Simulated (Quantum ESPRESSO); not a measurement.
# KF (Carobbiite): zone-centre phonons

Aim: the zone-centre modes of KF (Carobbiite).

Program: Quantum ESPRESSO 7.5. Level of theory: DFT LDA, scalar-relativistic, plane waves, JTH PAW pseudopotentials. Results are calculated unless marked as measured.

## (1) The starting structure

Symmetry: Fm-3m, No. 225, cubic system. Conventional cell: a = 5.344 Å, b = 5.344 Å, c = 5.344 Å, α = 90.00°, β = 90.00°, γ = 90.00°. K has 6 F at 2.67 Å nearest. F has 6 K at 2.67 Å nearest. Farther neighbours and most contacts between anions are not listed.

## (2) A first look

Before anything dear is run, a loose run with smearing shows whether this is a metal and how far the cell is from rest.

Input file probe.in:

```
&control
   calculation = 'scf'
   prefix = 'x'
   outdir = './tmp'
   pseudo_dir = './pseudo'
   tprnfor = .true.
   tstress = .true.
   verbosity = 'high'
/
&system
   ibrav = 2
   celldm(1) = 10.09812949
   nat = 2
   ntyp = 2
   ecutwfc = 60.0
   ecutrho = 480.0
   occupations = 'smearing'
   smearing = 'gaussian'
   degauss = 0.01
/
&electrons
   conv_thr = 1.0d-07
   mixing_beta = 0.7
   electron_maxstep = 100
/
ATOMIC_SPECIES
 K      39.0983  K.upf
 F      18.9984  F.upf
ATOMIC_POSITIONS crystal
 K      0.000000000   0.000000000   0.000000000
 F      0.500000000   0.500000000   0.500000000
K_POINTS automatic
 6 6 6 0 0 0
```

Launch:

```console
$ OMP_NUM_THREADS=1 mpirun -n 4 pw.x -nk 4 -in probe.in > probe.out
```

The program printed:

```text
[banners, grids, parts of the stress and lines that vanish by symmetry left out]
Program PWSCF v.7.5
     file K.upf: wavefunction(s)  3S 4S 3P 4P 0D renormalized
     file F.upf: wavefunction(s)  0S 2P 0P renormalized
[...]
kinetic-energy cutoff     =      60.0000  Ry
     charge density cutoff     =     480.0000  Ry
     scf convergence threshold =      1.0E-07
[...]
Exchange-correlation= SLA PW NOGX NOGC
                           (   1   4   0   0   0   0   0)
[...]
48 Sym. Ops., with inversion, found
[...]
(     0          1          0      )
                  (     0          0          1      )
[...]
(  0.0000000  1.0000000  0.0000000 )
                  (  0.0000000  0.0000000  1.0000000 )
[...]
(     1          0         -1      )
                  (     0          0         -1      )
[...]
(  0.0000000 -1.0000000  0.0000000 )
[...]
(     0          1         -1      )
                  (     0          1          0      )
[...]
( -1.0000000  0.0000000  0.0000000 )
                  (  0.0000000  1.0000000  0.0000000 )
[...]
number of k points=    16  Gaussian smearing, width (Ry)=  0.0100
[...]
End of self-consistent calculation
[...]
the Fermi energy is     5.4861 ev
!    total energy              =    -168.38100347 Ry
[...]
convergence has been achieved in   8 iterations
[...]
atom    1 type  1   force =     0.00000000    0.00000000   -0.00000000
     atom    2 type  2   force =     0.00000000    0.00000000    0.00000000
[...]
Total force =     0.000000     Total SCF correction =     0.000000
[...]
total   stress  (Ry/bohr**3)                   (kbar)     P=      -36.40
[...]
XML data file, charge density, pseudopotentials, collected wavefunctions

   JOB DONE.
```

It took 3 s on 4 MPI ranks of Arm Neoverse V2, shared host; 11 s of CPU time.

Numbers from this step:

* volume per atom: 19.07 Å³
* pressure: -3.640 GPa
* gap on the k-mesh: 5.796 eV

A gap of 5.8 eV opens on this mesh, so the crystal is taken as an insulator; the start stands at -3.6 GPa.

## (3) Relaxing the cell and atoms

The relaxation runs at a cutoff a fifth above that of the response, since stress converges more slowly with the basis than frequencies do. Forces and stress are brought to rest with tight thresholds.

Input file relax.in:

```
&control
   calculation = 'vc-relax'
   prefix = 'x'
   outdir = './tmp'
   pseudo_dir = './pseudo'
   tprnfor = .true.
   tstress = .true.
   forc_conv_thr = 2.0d-05
   etot_conv_thr = 1.0d-07
   nstep = 40
/
&system
   ibrav = 2
   celldm(1) = 10.09812949
   nat = 2
   ntyp = 2
   ecutwfc = 72
   ecutrho = 576.0
   occupations = 'fixed'
   nbnd = 10
/
&electrons
   conv_thr = 1.0d-11
   mixing_beta = 0.7
   electron_maxstep = 100
/
&ions
/
&cell
   press_conv_thr = 0.2
/
ATOMIC_SPECIES
 K      39.0983  K.upf
 F      18.9984  F.upf
ATOMIC_POSITIONS crystal
 K      0.000000000   0.000000000   0.000000000
 F      0.500000000   0.500000000   0.500000000
K_POINTS automatic
 8 8 8 0 0 0
```

Launch:

```console
$ OMP_NUM_THREADS=1 mpirun -n 4 pw.x -nk 4 -in relax.in > relax.out
```

The program printed:

```text
[banners, grids, parts of the stress and lines that vanish by symmetry left out]
[banner, memory and clock lines left out]
Program PWSCF v.7.5

[...]
kinetic-energy cutoff     =      72.0000  Ry
     charge density cutoff     =     576.0000  Ry
     scf convergence threshold =      1.0E-11
[...]
energy convergence thresh.=      1.0E-07
     force convergence thresh. =      2.0E-05
     press convergence thresh. =      2.0E-01
     Exchange-correlation= SLA PW NOGX NOGC
                           (   1   4   0   0   0   0   0)
[...]
48 Sym. Ops., with inversion, found
[...]
number of k points=    29
[...]
End of self-consistent calculation
[...]
highest occupied, lowest unoccupied level (ev):     1.0522    6.8486
!    total energy              =    -168.38226175 Ry
[...]
convergence has been achieved in  15 iterations
[...]
atom    1 type  1   force =    -0.00000000   -0.00000000    0.00000000
     atom    2 type  2   force =     0.00000000    0.00000000   -0.00000000
     Total force =     0.000000     Total SCF correction =     0.000000
[...]
total   stress  (Ry/bohr**3)                   (kbar)     P=      -33.71
[...]
number of bfgs steps    =   0
[...]
CELL_PARAMETERS (alat= 10.09812949)
[...]
ATOMIC_POSITIONS (crystal)
K                0.0000000000       -0.0000000000       -0.0000000000
F                0.5000000000        0.5000000000        0.5000000000
[...]
New effective cutoffs (rho, wfc):  581.17   72.81
[...]
End of self-consistent calculation
[...]
highest occupied, lowest unoccupied level (ev):     1.1734    7.0574
!    total energy              =    -168.38319863 Ry
[...]
convergence has been achieved in  15 iterations
[...]
atom    1 type  1   force =     0.00000000    0.00000000    0.00000000
     atom    2 type  2   force =    -0.00000000   -0.00000000    0.00000000
     Total force =     0.000000     Total SCF correction =     0.000000
[...]
total   stress  (Ry/bohr**3)                   (kbar)     P=      -28.85
[...]
number of bfgs steps    =   1
[...]
WARNING: bfgs curvature condition failed, Theta= 0.946
[...]
CELL_PARAMETERS (alat= 10.09812949)
[...]
ATOMIC_POSITIONS (crystal)
K                0.0000000000       -0.0000000000       -0.0000000000
F                0.5000000000        0.5000000000        0.5000000000
[...]
New effective cutoffs (rho, wfc):  591.35   74.09
[...]
End of self-consistent calculation
[...]
highest occupied, lowest unoccupied level (ev):     1.3620    7.3822
!    total energy              =    -168.38429726 Ry
[...]
convergence has been achieved in  23 iterations
[...]
atom    1 type  1   force =    -0.00000000   -0.00000000    0.00000000
     atom    2 type  2   force =     0.00000000    0.00000000    0.00000000
     Total force =     0.000000     Total SCF correction =     0.000000
[...]
total   stress  (Ry/bohr**3)                   (kbar)     P=      -20.61
[...]
number of bfgs steps    =   2
[...]
CELL_PARAMETERS (alat= 10.09812949)
[...]
ATOMIC_POSITIONS (crystal)
[...]
New effective cutoffs (rho, wfc):  607.12   76.06
[...]
End of self-consistent calculation
[...]
Total force =     0.000000     Total SCF correction =     0.000000
[...]
total   stress  (Ry/bohr**3)                   (kbar)     P=       -5.79
[...]
number of bfgs steps    =   3
[...]
CELL_PARAMETERS (alat= 10.09812949)
[...]
ATOMIC_POSITIONS (crystal)
[...]
New effective cutoffs (rho, wfc):  613.23   76.83
[...]
End of self-consistent calculation
[...]
highest occupied, lowest unoccupied level (ev):     1.7795    8.1000
!    total energy              =    -168.38523582 Ry
[...]
convergence has been achieved in  16 iterations
[...]
atom    1 type  1   force =    -0.00000000   -0.00000000   -0.00000000
     atom    2 type  2   force =    -0.00000000   -0.00000000    0.00000000
     Total force =     0.000000     Total SCF correction =     0.000000
[...]
total   stress  (Ry/bohr**3)                   (kbar)     P=        0.66
[...]
number of bfgs steps    =   4
[...]
CELL_PARAMETERS (alat= 10.09812949)
[...]
ATOMIC_POSITIONS (crystal)
[...]
New effective cutoffs (rho, wfc):  612.61   76.75
[...]
End of self-consistent calculation
[...]
highest occupied, lowest unoccupied level (ev):     1.7674    8.0793
!    total energy              =    -168.38523659 Ry
[...]
convergence has been achieved in  15 iterations
[...]
atom    1 type  1   force =    -0.00000000    0.00000000   -0.00000000
     atom    2 type  2   force =     0.00000000   -0.00000000    0.00000000
     Total force =     0.000000     Total SCF correction =     0.000000
[...]
total   stress  (Ry/bohr**3)                   (kbar)     P=       -0.02
[...]
number of bfgs steps    =   5
[...]
small trust_radius: resetting bfgs history
[...]
CELL_PARAMETERS (alat= 10.09812949)
[...]
ATOMIC_POSITIONS (crystal)
[...]
New effective cutoffs (rho, wfc):  612.61   76.75
[...]
End of self-consistent calculation
[...]
highest occupied, lowest unoccupied level (ev):     1.7675    8.0794
!    total energy              =    -168.38523659 Ry
[...]
convergence has been achieved in   8 iterations
[...]
atom    1 type  1   force =    -0.00000000   -0.00000000   -0.00000000
     atom    2 type  2   force =     0.00000000    0.00000000    0.00000000
     Total force =     0.000000     Total SCF correction =     0.000000
[...]
total   stress  (Ry/bohr**3)                   (kbar)     P=       -0.01
[...]
bfgs converged in   7 scf cycles and   6 bfgs steps
[...]
End of BFGS Geometry Optimization
     Final enthalpy           =    -168.3852365896 Ry
     File ./tmp/x.bfgs deleted, as requested
[...]
CELL_PARAMETERS (alat= 10.09812949)
[...]
ATOMIC_POSITIONS (crystal)
K                0.0000000000       -0.0000000000        0.0000000000
F                0.5000000000        0.5000000000        0.5000000000
[...]
Final scf calculation at the relaxed structure.
[...]
kinetic-energy cutoff     =      72.0000  Ry
     charge density cutoff     =     576.0000  Ry
     scf convergence threshold =      1.0E-13
[...]
press convergence thresh. =      2.0E-01
     Exchange-correlation= SLA PW NOGX NOGC
                           (   1   4   0   0   0   0   0)
[...]
48 Sym. Ops., with inversion, found
[...]
number of k points=    29
[...]
End of self-consistent calculation
[...]
highest occupied, lowest unoccupied level (ev):     1.7675    8.0794
!    total energy              =    -168.38511753 Ry
[...]
convergence has been achieved in  19 iterations
[...]
atom    1 type  1   force =    -0.00000000   -0.00000000    0.00000000
     atom    2 type  2   force =     0.00000000    0.00000000   -0.00000000
     Total force =     0.000000     Total SCF correction =     0.000000
[...]
total   stress  (Ry/bohr**3)                   (kbar)     P=       -0.83
[...]
XML data file, charge density, pseudopotentials, collected wavefunctions
```

Elapsed: 57 s, on 4 MPI ranks; 3.8 min of CPU time.

The steps of the relaxation:

```csv
step,energy less that of the first step (eV),largest force (eV/Å),pressure (GPa),volume (Å³)
1,0.0000,0.0000,-3.37,38.15
2,-0.0127,0.0000,-2.89,37.50
3,-0.0277,0.0000,-2.06,36.53
4,-0.0396,0.0000,-0.58,35.12
5,-0.0405,0.0000,0.07,34.59
6,-0.0405,0.0000,0.00,34.65
7,-0.0405,0.0000,0.00,34.65
8,-0.0389,0.0000,-0.08,34.65
```

```csv
"conventional cell, symmetrised",before,after,change
a (Å),5.344,5.175,-3.2 %
b (Å),5.344,5.175,-3.2 %
c (Å),5.344,5.175,-3.2 %
volume (Å³/atom),19.07,17.32,-9.2 %
```

Final coordinates:

```
K F
1.0
    -2.58747    0.00000    2.58747
     0.00000    2.58747    2.58747
    -2.58747    2.58747    0.00000
K F
1 1
Cartesian
  0.0000 0.0000 0.0000
  -2.5875 2.5875 2.5875
```

The last row of the table of steps is pw.x's closing run on a basis chosen anew for the final cell, so its energy can jump.

Read from the output:

* volume per atom: 17.32 Å³
* pressure: -0.08300 GPa
* gap on the k-mesh: 6.312 eV

The volume changes by -9.2 % from the cell with which this run began.

## (4) Ground state

Perturbation theory inherits every error of the wavefunctions, so the threshold is set near the limit of the arithmetic. With a gap, occupations are fixed, which also allows the response to an electric field.

Input file scf.in:

```
&control
   calculation = 'scf'
   prefix = 'x'
   outdir = './tmp'
   pseudo_dir = './pseudo'
   tprnfor = .true.
   tstress = .true.
/
&system
   ibrav = 2
   celldm(1) = 9.77921139
   nat = 2
   ntyp = 2
   ecutwfc = 60.0
   ecutrho = 480.0
   occupations = 'fixed'
   nbnd = 10
/
&electrons
   conv_thr = 1.0d-12
   mixing_beta = 0.7
   electron_maxstep = 100
/
ATOMIC_SPECIES
 K      39.0983  K.upf
 F      18.9984  F.upf
ATOMIC_POSITIONS crystal
 K      0.000000000   0.000000000   0.000000000
 F      0.500000000   0.500000000   0.500000000
K_POINTS automatic
 8 8 8 0 0 0
```

Launch:

```console
$ OMP_NUM_THREADS=1 mpirun -n 4 pw.x -nk 4 -in scf.in > scf.out
```

The program printed:

```text
[banners, grids, parts of the stress and lines that vanish by symmetry left out]
[banner, memory and clock lines left out]
Program PWSCF v.7.5

[...]
kinetic-energy cutoff     =      60.0000  Ry
     charge density cutoff     =     480.0000  Ry
     scf convergence threshold =      1.0E-12
[...]
Exchange-correlation= SLA PW NOGX NOGC
                           (   1   4   0   0   0   0   0)
[...]
48 Sym. Ops., with inversion, found
[...]
number of k points=    29
[...]
End of self-consistent calculation
[...]
highest occupied, lowest unoccupied level (ev):     1.7677    8.0794
!    total energy              =    -168.38386023 Ry
[...]
convergence has been achieved in  21 iterations
[...]
atom    1 type  1   force =     0.00000000    0.00000000    0.00000000
     atom    2 type  2   force =    -0.00000000   -0.00000000    0.00000000
     Total force =     0.000000     Total SCF correction =     0.000000
[...]
total   stress  (Ry/bohr**3)                   (kbar)     P=       -4.12
[...]
XML data file, charge density, pseudopotentials, collected wavefunctions
```

Elapsed: 7.2 s, on 4 MPI ranks.

Read from the output:

```
pressure : -0.4120 GPa
```

The cell stands at -0.41 GPa, so the frequencies below are those of a cell under stress.

(Continued in part 2 of 4.)

[Host names and launcher messages were left out of these logs when they were recorded.]

[Logs are printed without paths, hosts, clocks, repeated set-up lines and the standing remarks that a program may print on its own settings, such as how far it seeks lower states.]

[Hosts, paths, dates, database ids (printed as entryN), source tags and the programs' standing remarks are cut or masked in the printed files.]
